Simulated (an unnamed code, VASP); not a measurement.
**Si in VASP and in the unnamed code**

The input INCAR:

```
SYSTEM = Si
PREC = Accurate
ENCUT = 600
EDIFF = 1E-6
ISMEAR = -1
SIGMA = 0.05
LREAL = .FALSE.
LASPH = .TRUE.
NELM = 100
ALGO = Fast
ISIF = 3
LWAVE = .FALSE.
LCHARG = .FALSE.
GGA = RP
IBRION = 2
NSW = 60
EDIFFG = -0.01
```

File KPOINTS:

```
regular mesh
0
G
  8 8 10
  0 0 0
```

File POSCAR:

```
Si
1.0
    4.1209500000      0.0000000000      0.0000000000
   -2.0604700000      3.5688500000      0.0000000000
    0.0000000000      0.0000000000      2.6547900000
Si
2
Direct
    0.3333300000      0.6666700000      0.5000000000
    0.6666700000      0.3333300000      0.5000000000
```

The input input.yaml:

```yaml
crystal:
  lattice:
    - [4.12095, 0.0, 0.0]
    - [-2.06047, 3.56885, 0.0]
    - [0.0, 0.0, 2.65479]
  atoms:
    - { symbol: Si, position: [0.33333, 0.66667, 0.5] }
    - { symbol: Si, position: [0.66667, 0.33333, 0.5] }
hamiltonian:
  xc: rpbe
  pseudopotentials: { kind: paw }
kpoints:
  mp_grid: { grid: [8, 8, 10] }
scf:
  occupations: { method: fermi_dirac, width: 0.05 }
output:
  forces: true
  stress: true
  eigenvalues: true
  write_density: true
  write_potential: true
  elf: true
  volumetric_format: npy
relax:
  f_tol: 0.01
  max_steps: 40
  cell: { stress_tol: 0.05 }
```

The cell was built by a generator and needn't be a form met in nature.

Alike in both runs: task relaxation of cell and atoms; functional RPBE; k mesh 8 × 8 × 10; occupations fermi-dirac, width 0.05 eV; no spin polarisation.

|  | VASP | unnamed code |
| --- | --- | --- |
| version | VASP 6.6.1 | unnamed code |
| potentials or method | VASP PAW PBE potentials, release 64 (Si) | unnamed-code PAW |
| plane-wave cutoff (eV) | 600 | 420 |
| valence electrons in the cell | 8 | 8 |

```tsv
	VASP	unnamed code	unnamed code less VASP
gap on the k mesh at the Fermi level, each at its own relaxed structure (eV)	none	none	-
relaxed volume (Å³/atom)	19.80	19.85	+0.050
relaxed cell length with the largest relative difference (Å)	4.145	4.149	+0.0039
energy change over the relaxation (meV/atom)	-1	-2	-0.5
```

A gap of «none» marks a metal or a gap that the smearing closes.

Caveats: the PAW data sets were made with another functional, which shifts forces and pressure a little (VASP); the plane-wave basis is chosen anew once the cell has moved, so the energies of steps on either side of that aren't comparable (unnamed code); the PAW data sets come from PBE, with cores solved anew for the run's functional, which leaves a small shift of forces and pressure (unnamed code).

Cost of the runs:

|  | VASP | unnamed code |
| --- | --- | --- |
| wall time | not given | 4.7 s |
| run on | 1 core | 2 threads |
| processor | Intel Xeon Platinum 8488C (Sapphire Rapids) | Arm Neoverse V1 |
| launch command | `mpirun -np 1 vasp_std > vasp.out` | `dft run input.yaml --threads 2 --pin off --max-ram 5632MiB --backend cpu --events-out ev --progress --plain --runs-dir out` |

Each run was timed once on a host shared with other jobs, which can slow it. The unnamed code's time covers its whole relaxation, of 6 steps. The unnamed code was a development build.
